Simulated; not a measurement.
Input

```yaml
crystal:
  lattice:
    - [-2.4024105925, 2.4035291257, 1.3299117467]
    - [2.4035291257, -2.4024105925, 1.3299117467]
    - [2.4029638249, 2.4029638249, -1.3278631511]
  atoms:
    - { symbol: Si, position: [0.9999810443, 1.89557e-05, 0.0] }
    - { symbol: Si, position: [0.7500189557, 0.2499810443, 0.5] }
hamiltonian:
  xc: pbe
  pseudopotentials:
    kind: paw_fr
    paw:
      Si: "pseudopotentials/Si.paw"
basis:
  ecutwfc: 420
  fft_grid_basis: typed
kpoints:
  mp_grid: { grid: [13, 13, 9], shift: [0, 0, 0] }
magnetization:
  noncollinear: true
  spin_orbit: true
scf:
  occupations: { method: fermi_dirac, width: 0.1 }
```

Output

```
Engine: dft, x86_64-unknown-linux-gnu
Pseudopotentials: kind: paw_fr
Pseudopotential: Si, paw_fr, valence charge 4, recommended cutoff 420 eV (normal) 
Functional definition: PBE
  parameter kappa = 0.804
  parameter beta = 0.06672455060314922
  exchange = pbe_x(kappa = kappa, mu = beta*pi^2/3)
  correlation = pbe_c(beta = beta)
non-collinear run that drives no moment, with spin-orbit: no starting moment large enough to seed its density (crystal.atoms[].spin), no starting occupations that ask for one, no magnetisation constraint and no magnetic field, so the semilocal B_xc is pinned to zero
Crystal: 2 atoms, lattice volume = 30.724 Å³
Basis set: ecut = 420 eV, 601 PW (Γ)
Bands: 16, of which v1, the nominal top of the filled ones, is band 8 counted from 1 (7 counted from 0)
Symmetry: 4 space group operations + 4 with time reversal
Magnetic group: BNS 15.86 (UNI 93), of the structure as read, at distance tolerance 3.1e-5 Å
k-points: 413 of 1521
Projection manifold: j_resolved (fully-relativistic pseudo-atomic orbitals)
Non-local potential: Si, projectors of the file, l = 0: 2, l = 1: 4, l = 2: 4
PAW form: soft (Blöchl's): semilocal exchange-correlation on the pseudo side does not see the compensation charge
PAW one-centre angular grid: Si, 110 points (default); XC on 64 Gauss nodes
Initial density: superposition of atomic densities (chi_scale 0.1, normalization cell)
Initial wavefunctions: pseudopotential atomic-orbital guess
Functional: x = pbe(κ = 0.804, μ = 0.2195149727645171), c = pbe(β = 0.06672455060314922)
SCF iter   1: F=—  HF=-1271.069328 eV  |F-HF|=—  |Δ(HF+E_count)|=         —  Δρ=2.84e-2  dr2=1.53e-1  dr2_m=0.00e0 (ungated)  ethr=3.10e-3  |M|=0.00e0 ∫|m|=0.00e0 μB  |m|>n=0.0e0 m-floor=0.0e0 τ_xc=0.0e0  β_m=0.30  ⟨swp⟩=6.2  Hψ=21474  notcnv=0  defer=92
SCF iter   2: F=—  HF=-1271.066707 eV  |F-HF|=—  |Δ(HF+E_count)|=   2.62e-3  Δρ=2.18e-2  dr2=9.00e-2  dr2_m=0.00e0 (ungated)  ethr=1.91e-3  |M|=0.00e0 ∫|m|=0.00e0 μB  |m|>n=0.0e0 m-floor=0.0e0 τ_xc=0.0e0  β_m=0.65  ⟨swp⟩=1.0  Hψ=4961  notcnv=0  defer=140
SCF iter   3: F=—  HF=-1271.060963 eV  |F-HF|=—  |Δ(HF+E_count)|=   5.74e-3  Δρ=7.13e-4  dr2=1.33e-4  dr2_m=0.00e0 (ungated)  ethr=1.13e-3  |M|=0.00e0 ∫|m|=0.00e0 μB  |m|>n=0.0e0 m-floor=0.0e0 τ_xc=0.0e0  β_m=0.72  ⟨swp⟩=1.9  Hψ=3768  notcnv=0  defer=174
SCF iter   4: F=—  HF=-1271.060872 eV  |F-HF|=—  |Δ(HF+E_count)|=   9.07e-5  Δρ=1.34e-4  dr2=3.05e-6  dr2_m=0.00e0 (ungated)  ethr=1.66e-6  |M|=0.00e0 ∫|m|=0.00e0 μB  |m|>n=0.0e0 m-floor=0.0e0 τ_xc=0.0e0  β_m=0.79  ⟨swp⟩=2.1  Hψ=4568  notcnv=0  defer=180
SCF iter   5: F=—  HF=-1271.060867 eV  |F-HF|=—  |Δ(HF+E_count)|=   4.65e-6  Δρ=1.46e-5  dr2=4.54e-8  dr2_m=0.00e0 (ungated)  ethr=1.25e-9  |M|=0.00e0 ∫|m|=0.00e0 μB  |m|>n=0.0e0 m-floor=0.0e0 τ_xc=0.0e0  β_m=0.81  ⟨swp⟩=2.9  Hψ=7406  notcnv=0
SCF iter   6: F=-1271.060867 eV  HF=-1271.060867 eV  |F-HF|=3.81e-9  |Δ(HF+E_count)|=   1.23e-8  Δρ=3.19e-6  dr2=5.78e-9  dr2_m=0.00e0 (ungated)  ethr=5.68e-10  |M|=0.00e0 ∫|m|=0.00e0 μB  |m|>n=0.0e0 m-floor=0.0e0 τ_xc=0.0e0  ⟨swp⟩=1.0  Hψ=9425  notcnv=0
SCF 1 converged in 6 iterations: F = -1271.060867 eV  dr2 = 5.78e-9
SCF converged after 6 iterations
Magnetization: |M| = 0.0000 μB,  M = (+0.0000, +0.0000, +0.0000) μB
Absolute magnetization: 0.0000 μB (∫|m|)
  site 0: m = (+0.0000, +0.0000, +0.0000) μB, |m| = 0.0000 μB  (R = 1.03 Å)
  site 1: m = (+0.0000, +0.0000, +0.0000) μB, |m| = 0.0000 μB  (R = 1.03 Å)
Free energy (F): -1271.060867 eV
Harris-Foulkes:  -1271.060867 eV  (|F-HF|=3.81e-9)
Internal energy: -1271.036027 eV  (E = F + TS)
E sigma→0 (E₀):  -1271.048447 eV
Entropy (-TS):   -0.024840 eV (-12.420 meV/atom)
Fermi energy:    9.577671 eV
--- Per-component energies (eV) ---
  E_band       = 33.323348
  E_kinetic    = 81.586055
  E_local      = -4.847011  (includes V_loc(G=0)·N_el)
  E_nonlocal   = 50.972151
  E_hartree    = 2.434232
  E_xc         = -111.439425
  E_vxc        = -94.953666  (∫ρ·V_xc dr)
  E_paw        = -1024.850657  (= ΣΔE_a)
  E_vpaw       = -4.302626  (= ΣTr[D̂ρ^β])
  E_aug_tail   = 0.000014  (compensation charges beyond the density's cutoff)
  E_ewald      = -264.891385
  E_smearing   = -0.024840  (= −TS)
  E_closure    = 0.000000  (closes the sum)
  Σ components = -1271.060867   (vs F -1271.060867, Δ=0.00e0)
```

Launched by

```sh
dft run input.yaml --threads 1 --pin off --max-ram 3584MiB --backend cpu --events-out ev --progress --plain --runs-dir out
```

On 1 thread of Intel(R) Xeon(R) Platinum 8259CL CPU @ 2.50GHz (Skylake/Cascade Lake) (shared host) this took about 26 s of wall time and 26 s of CPU time.
